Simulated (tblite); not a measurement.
## InGaN$_{2}$: one setting at a time in tblite

Simulated with tblite 0.8.0. This is a test of settings. The cell was built from a prototype and was relaxed with r2SCAN in plane waves (unnamed code). It may be hypothetical. All runs are without spin polarisation.

Space group P-4m2 (No. 115), tetragonal; conventional cell a = 3.340 Å, c = 4.792 Å, 13.36 Å³ an atom. Around Ga lie 4 N at 1.97 Å; around N lie 2 Ga at 1.97 Å and 2 In at 2.14 Å; around In lie 4 N at 2.14 Å.

The base run uses GFN2-xTB on a cluster of 72 atoms.

```python
import json
from ase import Atoms
from ase.build import make_supercell
from ase.units import Bohr, GPa, Hartree
from tblite.interface import Calculator

atoms = Atoms(['Ga', 'N', 'In', 'N'],
              cell=[[3.3400057, 0.0, 0.0], [0.0, 3.3400057, 0.0], [0.0, 0.0, 4.79177943]],
              scaled_positions=[[0.0, 0.0, 0.0], [0.0, 0.5, 0.219882369], [0.5, 0.5, 0.5], [0.5, 0.0, 0.780117631]],
              pbc=True)
cluster = make_supercell(atoms, [[3, 0, 0], [0, 3, 0], [0, 0, 2]])
calc = Calculator('GFN2-xTB', cluster.numbers, cluster.positions / Bohr, lattice=cluster.cell[:] / Bohr, periodic=cluster.pbc)
calc.set('temperature', 0.02 / Hartree)
calc.set('max-iter', 150)
res = calc.singlepoint()
levels = res.get('orbital-energies') * Hartree
nv = round(res.get('orbital-occupations').sum() / 2)
cells = len(cluster) // len(atoms)
out = {'energy_per_cell': res.get('energy') * Hartree / cells, 'homo': levels[nv - 1], 'lumo': levels[nv],
       'stress': (-res.get('virial') * Hartree / cluster.get_volume() / GPa).tolist(), 'charges': res.get('charges')[:len(atoms)].tolist(), 'electrons': 2 * nv / cells}
json.dump(out, open('results.json', 'w'))
for key, value in out.items():
    print(key, value)
```

Command: `python run.py`. It took 6.9 s on 1 thread of Arm Neoverse V2, on a shared host, peak memory 0.12 GiB.

It converged with a gap of 1.00 eV and a pressure of -7.73 GPa (positive in compression). xTB was fitted to molecules, so gaps, charges and pressures of solids can be far off.

Each further run moved one setting: accuracy (scale of the thresholds); temperature (electronic temperature in eV); charge (charge of the whole cluster); cluster (size of the cluster in conventional cells). Changes are from the base run, which isn't itself converged in every setting; energies of another Hamiltonian, functional, basis or charge aren't compared, and those at a high electronic temperature are mostly its entropy term.

```
                          setting  how it ended  gap change (eV)  energy change (meV/atom)  pressure change (GPa)  time (s)
                  accuracy = 0.01     converged             0.00                       0.0                   0.00       8.2
              temperature = 0.001     converged             0.00                       0.0                   0.00         7
                temperature = 0.3     converged             0.02                      -9.1                   0.59       7.5
   charge = 2.0 (poor on purpose)     converged                –                         –                      –         8
cluster = 1x1x1 (poor on purpose)     converged            -0.36                    1973.8                  15.51      0.98
```

accuracy = 0.01 changes nothing that matters here. temperature = 0.001 changes nothing that matters here.

Spin-orbit coupling is left out, which matters wherever the heavy atoms make up the band edges.
